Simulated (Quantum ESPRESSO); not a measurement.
# Grüneisen parameters and expansion of ZnSe (F-43m), part 5 of 9

Which modes of ZnSe drive its thermal expansion?

Quantum ESPRESSO 7.5; DFT PBE, scalar-relativistic, plane waves, GBRV ultrasoft pseudopotentials.

So far. Step 4 (Ground state at this cell): On a basis chosen for the relaxed cell the pressure is -0.050 GPa, small enough for phonons. Step 5 (Born charges and dielectric tensor): The Born charges sum to zero within 0.046 e; the rest is removed before use. Acoustic frequencies in this log differ from zero by the error of the sum rule, which ph.x does not impose.

### 6. Forces on a displaced cell

One atom (for the harmonic constants) or a pair of atoms (for the cubic ones) is moved by a few hundredths of an ångström; the forces on all atoms give a column of force constants. The threshold is tight because the forces are small.

System of this step: ZnSe. Symmetry: Cm, No. 8, monoclinic system. The conventional cell has a = 14.033 Å, b = 8.102 Å, c = 8.102 Å, α = 90.00°, β = 125.26°, γ = 90.00°. Nearest to Zn lie 4 Se at 2.48 to 2.50 Å. Nearest to Zn lie 4 Se at 2.46 to 2.48 Å. Zn has 4 Se at 2.48 Å nearest. Nearest to Zn lie 4 Se at 2.48 Å. Zn has 4 Se at 2.48 Å nearest. Farther neighbours and most contacts between anions are not listed.

File disp-00002.in:

```
&control
   calculation = 'scf'
   prefix = 'x'
   outdir = './tmp'
   pseudo_dir = './pseudo'
   tprnfor = .true.
   disk_io = 'none'
/
&system
   ibrav = 0
   nat = 16
   ntyp = 2
   ecutwfc = 45.0
   ecutrho = 270.0
   occupations = 'fixed'
   nbnd = 106
/
&electrons
   conv_thr = 1.0d-11
   mixing_beta = 0.7
   electron_maxstep = 100
/
ATOMIC_SPECIES
 Zn     65.3800  Zn.upf
 Se     78.9710  Se.upf
CELL_PARAMETERS angstrom
     0.000000000    5.729075986    5.729075986
     5.729075986    0.000000000    5.729075986
     5.729075986    5.729075986    0.000000000
ATOMIC_POSITIONS crystal
 Zn     0.000000000   0.000000000   0.000000000
 Zn     0.500000000   0.000000000   0.000000000
 Zn     0.000000000   0.500000000   0.000000000
 Zn     0.500000000   0.500000000   0.000000000
 Zn     0.000000000   0.000000000   0.500000000
 Zn     0.500000000   0.000000000   0.500000000
 Zn     0.000000000   0.500000000   0.500000000
 Zn     0.500000000   0.500000000   0.500000000
 Se     0.127468485   0.125000000   0.125000000
 Se     0.625000000   0.125000000   0.125000000
 Se     0.125000000   0.625000000   0.125000000
 Se     0.625000000   0.625000000   0.125000000
 Se     0.125000000   0.125000000   0.625000000
 Se     0.625000000   0.125000000   0.625000000
 Se     0.125000000   0.625000000   0.625000000
 Se     0.625000000   0.625000000   0.625000000
K_POINTS automatic
 3 3 3 0 0 0
```

Command:

```console
> OMP_NUM_THREADS=1 mpirun -n 4 pw.x -nk 4 -in disp-00002.in > disp-00002.out
```

The log of the run:

```text
[banner, memory and clock lines left out]
Program PWSCF v.7.5

     Message from routine setup:
     using ibrav=0 with symmetry is DISCOURAGED, use correct ibrav instead

     G-vector sticks info

     bravais-lattice index     =            0
     lattice parameter (alat)  =      15.3108  a.u.
     unit-cell volume          =    2537.9341 (a.u.)^3
     number of atoms/cell      =           16
     number of atomic types    =            2
     number of electrons       =       208.00
     number of Kohn-Sham states=          106
     kinetic-energy cutoff     =      45.0000  Ry
     charge density cutoff     =     270.0000  Ry
     scf convergence threshold =      1.0E-11
     mixing beta               =       0.7000
     number of iterations used =            8  plain     mixing
     Exchange-correlation= SLA  PW   PBE  PBE
                           (   1   4   3   4   0   0   0)

     celldm(1)=  15.310820  celldm(2)=   0.000000  celldm(3)=   0.000000
     celldm(4)=   0.000000  celldm(5)=   0.000000  celldm(6)=   0.000000

     crystal axes: (cart. coord. in units of alat)
               a(1) = (   0.000000   0.707107   0.707107 )
               a(2) = (   0.707107   0.000000   0.707107 )
               a(3) = (   0.707107   0.707107   0.000000 )

     reciprocal axes: (cart. coord. in units 2 pi/alat)
               b(1) = ( -0.707107  0.707107  0.707107 )
               b(2) = (  0.707107 -0.707107  0.707107 )
               b(3) = (  0.707107  0.707107 -0.707107 )

     PseudoPot. # 1 for Zn read from file:
     ./pseudo/Zn.upf
     Pseudo is Ultrasoft, Zval = 20.0
     Using radial grid of  943 points,  6 beta functions with:
                l(1) =   0
                l(2) =   0
                l(3) =   1
                l(4) =   1
                l(5) =   2
                l(6) =   2
     Q(r) pseudized with  8 coefficients,  rinner =    1.100   1.100   1.100
                                                       1.100   1.100

     PseudoPot. # 2 for Se read from file:
     ./pseudo/Se.upf
     Pseudo is Ultrasoft + core correction, Zval =  6.0
     Using radial grid of  877 points,  6 beta functions with:
                l(1) =   0
                l(2) =   0
                l(3) =   1
                l(4) =   1
                l(5) =   2
                l(6) =   2
     Q(r) pseudized with  8 coefficients,  rinner =    1.300   1.300   1.300
                                                       1.300   1.300

     atomic species   valence    mass     pseudopotential
     Zn               20.00    65.38000     Zn( 1.00)
     Se                6.00    78.97100     Se( 1.00)

      2 Sym. Ops. (no inversion) found

   Cartesian axes

     site n.     atom                  positions (alat units)
         1        Zn     tau(   1) = (   0.0000000   0.0000000   0.0000000  )
         2        Zn     tau(   2) = (   0.0000000   0.3535534   0.3535534  )
         3        Zn     tau(   3) = (   0.3535534   0.0000000   0.3535534  )
         4        Zn     tau(   4) = (   0.3535534   0.3535534   0.7071068  )
         5        Zn     tau(   5) = (   0.3535534   0.3535534   0.0000000  )
         6        Zn     tau(   6) = (   0.3535534   0.7071068   0.3535534  )
         7        Zn     tau(   7) = (   0.7071068   0.3535534   0.3535534  )
         8        Zn     tau(   8) = (   0.7071068   0.7071068   0.7071068  )
         9        Se     tau(   9) = (   0.1767767   0.1785222   0.1785222  )
        10        Se     tau(  10) = (   0.1767767   0.5303301   0.5303301  )
        11        Se     tau(  11) = (   0.5303301   0.1767767   0.5303301  )
        12        Se     tau(  12) = (   0.5303301   0.5303301   0.8838835  )
        13        Se     tau(  13) = (   0.5303301   0.5303301   0.1767767  )
        14        Se     tau(  14) = (   0.5303301   0.8838835   0.5303301  )
        15        Se     tau(  15) = (   0.8838835   0.5303301   0.5303301  )
        16        Se     tau(  16) = (   0.8838835   0.8838835   0.8838835  )

     number of k points=    10
                       cart. coord. in units 2pi/alat
        k(    1) = (   0.0000000   0.0000000   0.0000000), wk =   0.0740741
        k(    2) = (   0.2357023   0.2357023  -0.2357023), wk =   0.2962963
        k(    3) = (   0.4714045   0.0000000  -0.0000000), wk =   0.1481481
        k(    4) = (  -0.0000000  -0.4714045   0.4714045), wk =   0.1481481
        k(    5) = (  -0.2357023   0.2357023   0.2357023), wk =   0.1481481
        k(    6) = (   0.2357023   0.2357023   0.2357023), wk =   0.1481481
        k(    7) = (   0.0000000   0.4714045  -0.0000000), wk =   0.2962963
        k(    8) = (   0.0000000  -0.4714045  -0.4714045), wk =   0.1481481
        k(    9) = (  -0.4714045   0.0000000  -0.4714045), wk =   0.2962963
        k(   10) = (   0.4714045   0.0000000  -0.4714045), wk =   0.2962963

     Dense  grid:   190073 G-vectors     FFT dimensions: (  81,  81,  81)

     Smooth grid:   103619 G-vectors     FFT dimensions: (  72,  72,  72)

     Initial potential from superposition of free atoms

     starting charge     207.9983, renormalised to     208.0000
     Starting wfcs are  136 randomized atomic wfcs

     per-process dynamical memory:   230.5 Mb

     Self-consistent Calculation

     iteration #  1     ecut=    45.00 Ry     beta= 0.70
     Davidson diagonalization with overlap
     ethr =  1.00E-02,  avg # of iterations =  2.0

     Threshold (ethr) on eigenvalues was too large:
     Diagonalizing with lowered threshold

     Davidson diagonalization with overlap
     ethr =  2.92E-04,  avg # of iterations =  2.0

     total energy              =   -4041.82849366 Ry
     estimated scf accuracy    <       0.59836666 Ry

     iteration #  2     ecut=    45.00 Ry     beta= 0.70
     Davidson diagonalization with overlap
     ethr =  2.88E-04,  avg # of iterations =  3.0

     total energy              =   -4041.97074026 Ry
     estimated scf accuracy    <       0.46541372 Ry

     iteration #  3     ecut=    45.00 Ry     beta= 0.70
     Davidson diagonalization with overlap
     ethr =  2.24E-04,  avg # of iterations =  2.0

     total energy              =   -4042.07329544 Ry
     estimated scf accuracy    <       0.01372099 Ry

     iteration #  4     ecut=    45.00 Ry     beta= 0.70
     Davidson diagonalization with overlap
     ethr =  6.60E-06,  avg # of iterations =  3.7

     total energy              =   -4042.07597746 Ry
     estimated scf accuracy    <       0.00078169 Ry

     iteration #  5     ecut=    45.00 Ry     beta= 0.70
     Davidson diagonalization with overlap
     ethr =  3.76E-07,  avg # of iterations =  4.9

     total energy              =   -4042.07609074 Ry
     estimated scf accuracy    <       0.00006551 Ry

     iteration #  6     ecut=    45.00 Ry     beta= 0.70
     Davidson diagonalization with overlap
     ethr =  3.15E-08,  avg # of iterations =  6.1

     total energy              =   -4042.07612930 Ry
     estimated scf accuracy    <       0.00001038 Ry

     iteration #  7     ecut=    45.00 Ry     beta= 0.70
     Davidson diagonalization with overlap
     ethr =  4.99E-09,  avg # of iterations =  2.3

     total energy              =   -4042.07613113 Ry
     estimated scf accuracy    <       0.00000207 Ry

     iteration #  8     ecut=    45.00 Ry     beta= 0.70
     Davidson diagonalization with overlap
     ethr =  9.94E-10,  avg # of iterations =  3.0

     total energy              =   -4042.07613210 Ry
     estimated scf accuracy    <       0.00000146 Ry

     iteration #  9     ecut=    45.00 Ry     beta= 0.70
     Davidson diagonalization with overlap
     ethr =  7.04E-10,  avg # of iterations =  2.0

     total energy              =   -4042.07613217 Ry
     estimated scf accuracy    <       0.00000019 Ry

     iteration # 10     ecut=    45.00 Ry     beta= 0.70
     Davidson diagonalization with overlap
     ethr =  9.31E-11,  avg # of iterations =  4.2

     total energy              =   -4042.07613223 Ry
     estimated scf accuracy    <          8.8E-09 Ry

     iteration # 11     ecut=    45.00 Ry     beta= 0.70
     Davidson diagonalization with overlap
     ethr =  4.21E-12,  avg # of iterations =  6.3

     total energy              =   -4042.07613223 Ry
     estimated scf accuracy    <       0.00000002 Ry

     iteration # 12     ecut=    45.00 Ry     beta= 0.70
     Davidson diagonalization with overlap
     ethr =  4.21E-12,  avg # of iterations =  2.0

     total energy              =   -4042.07613223 Ry
     estimated scf accuracy    <          3.5E-09 Ry

     iteration # 13     ecut=    45.00 Ry     beta= 0.70
     Davidson diagonalization with overlap
     ethr =  1.66E-12,  avg # of iterations =  3.1

     total energy              =   -4042.07613223 Ry
     estimated scf accuracy    <          2.6E-11 Ry

     iteration # 14     ecut=    45.00 Ry     beta= 0.70
     Davidson diagonalization with overlap
     ethr =  1.00E-13,  avg # of iterations =  5.6

     total energy              =   -4042.07613223 Ry
     estimated scf accuracy    <          7.0E-11 Ry

     iteration # 15     ecut=    45.00 Ry     beta= 0.70
     Davidson diagonalization with overlap
     ethr =  1.00E-13,  avg # of iterations =  2.0

     End of self-consistent calculation

          k = 0.0000 0.0000 0.0000 ( 12939 PWs)   bands (ev):

  -119.2254-119.2217-119.2212-119.2212-119.2212-119.2211-119.2206-119.2173
   -73.3936 -73.3932 -73.3930 -73.3897 -73.3896 -73.3896 -73.3895 -73.3895
   -73.3891 -73.3891 -73.3891 -73.3891 -73.3891 -73.3891 -73.3890 -73.3890
   -73.3887 -73.3887 -73.3885 -73.3885 -73.3885 -73.3855 -73.3853 -73.3850
    -7.1273  -6.3912  -6.3902  -6.3901  -6.3892  -6.1404  -6.1404  -6.1404
    -0.5003  -0.4989  -0.4976  -0.4517  -0.4506  -0.4492  -0.4210  -0.4190
    -0.4179  -0.4176  -0.4168  -0.4166  -0.4153  -0.4136  -0.2692  -0.2664
    -0.2656  -0.2655  -0.2647  -0.2619  -0.1571  -0.1570  -0.1418  -0.1415
    -0.1404  -0.1401  -0.1398  -0.1395  -0.1385  -0.1382  -0.1129  -0.1120
    -0.1113  -0.0111  -0.0104  -0.0103  -0.0096   0.0099   0.0100   0.0100
     0.9021   0.9077   0.9078   0.9134   1.3114   1.3183   1.3252   3.8581
     3.8606   3.8608   3.8608   3.8610   3.8637   5.1039   5.1078   5.1122
     5.1123   5.1126   5.1127   5.1171   5.1211   5.9336   5.9364   5.9393
     7.0893   8.4136

          k = 0.2357 0.2357-0.2357 ( 12927 PWs)   bands (ev):

  -119.2254-119.2217-119.2212-119.2212-119.2212-119.2211-119.2206-119.2173
   -73.3936 -73.3932 -73.3930 -73.3897 -73.3896 -73.3896 -73.3895 -73.3895
   -73.3891 -73.3891 -73.3891 -73.3891 -73.3891 -73.3890 -73.3890 -73.3890
   -73.3887 -73.3886 -73.3885 -73.3885 -73.3884 -73.3855 -73.3853 -73.3850
    -6.9634  -6.5975  -6.3349  -6.3333  -6.3319  -6.2103  -6.2088  -6.2074
[...]
8.3685   8.5430

          k = 0.4714 0.0000-0.0000 ( 12939 PWs)   bands (ev):

  -119.2254-119.2217-119.2212-119.2212-119.2211-119.2211-119.2206-119.2173
[...]
9.0697   9.5905

          k =-0.0000-0.4714 0.4714 ( 12902 PWs)   bands (ev):

  -119.2254-119.2217-119.2212-119.2212-119.2211-119.2211-119.2206-119.2173
[...]
9.3855   9.6007

          k =-0.2357 0.2357 0.2357 ( 12927 PWs)   bands (ev):

  -119.2254-119.2217-119.2212-119.2212-119.2212-119.2211-119.2206-119.2173
[...]
8.3698   8.5463

          k = 0.2357 0.2357 0.2357 ( 12927 PWs)   bands (ev):

  -119.2254-119.2217-119.2212-119.2212-119.2211-119.2211-119.2206-119.2173
[...]
8.3671   8.5399

          k = 0.0000 0.4714-0.0000 ( 12939 PWs)   bands (ev):

  -119.2254-119.2217-119.2212-119.2212-119.2211-119.2211-119.2206-119.2173
[...]
9.0697   9.5978

          k = 0.0000-0.4714-0.4714 ( 12902 PWs)   bands (ev):

  -119.2254-119.2217-119.2212-119.2212-119.2211-119.2211-119.2206-119.2173
[...]
9.3855   9.6002

          k =-0.4714 0.0000-0.4714 ( 12902 PWs)   bands (ev):

  -119.2254-119.2217-119.2212-119.2212-119.2211-119.2211-119.2206-119.2173
[...]
9.3847   9.5978

          k = 0.4714 0.0000-0.4714 ( 12902 PWs)   bands (ev):

  -119.2254-119.2217-119.2212-119.2212-119.2211-119.2211-119.2206-119.2173
[...]
-0.4601  -0.4584  -0.4436  -0.4390  -0.4224  -0.4077  -0.4057  -0.4018
    -0.4013  -0.3986  -0.3905  -0.3894  -0.3786  -0.3755  -0.3708  -0.3684
    -0.3437  -0.3424  -0.3309  -0.2717  -0.2707  -0.1954  -0.1893  -0.1892
    -0.1703  -0.1674  -0.1662  -0.1616  -0.1601  -0.1493  -0.1426  -0.1412
    -0.1408  -0.1369  -0.1351  -0.0925  -0.0906   0.0574   0.0679   0.0683
     1.3506   1.3592   1.4161   1.8558   1.8643   2.5588   2.5639   2.9400
     3.0015   3.2291   3.2317   3.6024   3.6110   4.1559   4.1591   4.4832
     4.4892   4.4935   4.5642   4.7155   4.7205   4.8343   4.8426   5.5754
     9.3863   9.6027

     highest occupied, lowest unoccupied level (ev):     5.9393    7.0893

!    total energy              =   -4042.07613223 Ry
     estimated scf accuracy    <          3.6E-13 Ry

     The total energy is the sum of the following terms:
     one-electron contribution =   -3790.59344551 Ry
     hartree contribution      =    1943.27230237 Ry
     xc contribution           =    -575.40691009 Ry
     ewald contribution        =   -1619.34807901 Ry

     convergence has been achieved in  15 iterations

     Forces acting on atoms (cartesian axes, Ry/au):

     atom    1 type  1   force =     0.00114512    0.00125471    0.00125471
     atom    2 type  1   force =    -0.00127281    0.00135626    0.00135626
     atom    3 type  1   force =    -0.00000850    0.00010217    0.00009247
     atom    4 type  1   force =    -0.00000083   -0.00001887   -0.00002134
     atom    5 type  1   force =    -0.00000850    0.00009247    0.00010217
     atom    6 type  1   force =    -0.00000083   -0.00002134   -0.00001887
     atom    7 type  1   force =    -0.00002533    0.00000485    0.00000485
     atom    8 type  1   force =     0.00002463    0.00000478    0.00000478
     atom    9 type  2   force =     0.00014754   -0.00418982   -0.00418982
     atom   10 type  2   force =    -0.00000048    0.00070465    0.00070465
     atom   11 type  2   force =     0.00037311    0.00004226    0.00033153
     atom   12 type  2   force =    -0.00037309    0.00033127    0.00004389
     atom   13 type  2   force =     0.00037311    0.00033153    0.00004226
     atom   14 type  2   force =    -0.00037309    0.00004389    0.00033127
     atom   15 type  2   force =    -0.00000055   -0.00004171   -0.00004171
     atom   16 type  2   force =     0.00000049    0.00000289    0.00000289

     Total force =     0.006851     Total SCF correction =     0.000001
     Message from routine punch:
     Nothing written, as per user request (disk_io='none')
```

The job ended after 7.9 min (4 MPI ranks of Arm Neoverse N1, shared host; 32 min of CPU time).

Numbers from this step:

```yaml
gap_on_the_k_mesh: 1.150 eV
```

Force by atom:

| atom | x (eV/Å) | y (eV/Å) | z (eV/Å) | size |
| --- | --- | --- | --- | --- |
| Zn1 | 0.029 | 0.032 | 0.032 | 0.054 |
| Zn2 | -0.033 | 0.035 | 0.035 | 0.059 |
| Zn3 | 0.000 | 0.003 | 0.002 | 0.004 |
| Zn4 | 0.000 | 0.000 | -0.001 | 0.001 |
| Zn5 | 0.000 | 0.002 | 0.003 | 0.004 |
| Zn6 | 0.000 | -0.001 | 0.000 | 0.001 |
| Zn7 | -0.001 | 0.000 | 0.000 | 0.001 |
| Zn8 | 0.001 | 0.000 | 0.000 | 0.001 |
| Se9 | 0.004 | -0.108 | -0.108 | 0.152 |
| Se10 | 0.000 | 0.018 | 0.018 | 0.026 |
| Se11 | 0.010 | 0.001 | 0.009 | 0.013 |
| Se12 | -0.010 | 0.009 | 0.001 | 0.013 |
| Se13 | 0.010 | 0.009 | 0.001 | 0.013 |
| Se14 | -0.010 | 0.001 | 0.009 | 0.013 |
| Se15 | 0.000 | -0.001 | -0.001 | 0.002 |
| Se16 | 0.000 | 0.000 | 0.000 | 0.000 |

At this level the gap is 1.15 eV on the k-mesh of the self-consistent run, which can miss the band edges.

### 7. Forces on a displaced cell

One atom (for the harmonic constants) or a pair of atoms (for the cubic ones) is moved by a few hundredths of an ångström; the forces on all atoms give a column of force constants. The threshold is tight because the forces are small.

disp-00001.in, as its differences from disp-00002.in of step 6:

```diff
@@ -30,3 +30,3 @@
 ATOMIC_POSITIONS crystal
- Zn     0.000000000   0.000000000   0.000000000
+ Zn     0.002468485   0.000000000   0.000000000
  Zn     0.500000000   0.000000000   0.000000000
@@ -38,3 +38,3 @@
  Zn     0.500000000   0.500000000   0.500000000
- Se     0.127468485   0.125000000   0.125000000
+ Se     0.125000000   0.125000000   0.125000000
  Se     0.625000000   0.125000000   0.125000000
```

Command:

```console
> OMP_NUM_THREADS=1 mpirun -n 4 pw.x -nk 4 -in disp-00001.in > disp-00001.out
```

The log of the run:

```text
[banner, memory and clock lines left out]
Program PWSCF v.7.5

     Message from routine setup:
     using ibrav=0 with symmetry is DISCOURAGED, use correct ibrav instead

     G-vector sticks info

     bravais-lattice index     =            0
     lattice parameter (alat)  =      15.3108  a.u.
     unit-cell volume          =    2537.9341 (a.u.)^3
     number of atoms/cell      =           16
     number of atomic types    =            2
     number of electrons       =       208.00
[...]
atom    1 type  1   force =    -0.00014374   -0.00313512   -0.00313512
     atom    2 type  1   force =     0.00000529    0.00054568    0.00054568
     atom    3 type  1   force =     0.00028148   -0.00037541    0.00026458
[...]
atom   15 type  2   force =    -0.00002408    0.00000425    0.00000425
     atom   16 type  2   force =     0.00002448    0.00000541    0.00000541

     Total force =     0.005590     Total SCF correction =     0.000001
     Message from routine punch:
     Nothing written, as per user request (disk_io='none')
[key lines of the parts left out:]
!    total energy              =   -4042.07616045 Ry
convergence has been achieved in  15 iterations
```

The job ended after 8 min (4 MPI ranks).

[end of part 5 of 9]

[Logs are printed without paths, hosts, clocks, repeated set-up lines and the standing remarks that a program may print on its own settings, such as how far it seeks lower states.]

[Hosts, paths, dates, database ids (printed as entryN), source tags and the programs' standing remarks are cut or masked in the printed files.]

[A step with changed settings may run another functional than the one named; its input shows which.]

[Of the runs on displaced cells, only some may be shown.]
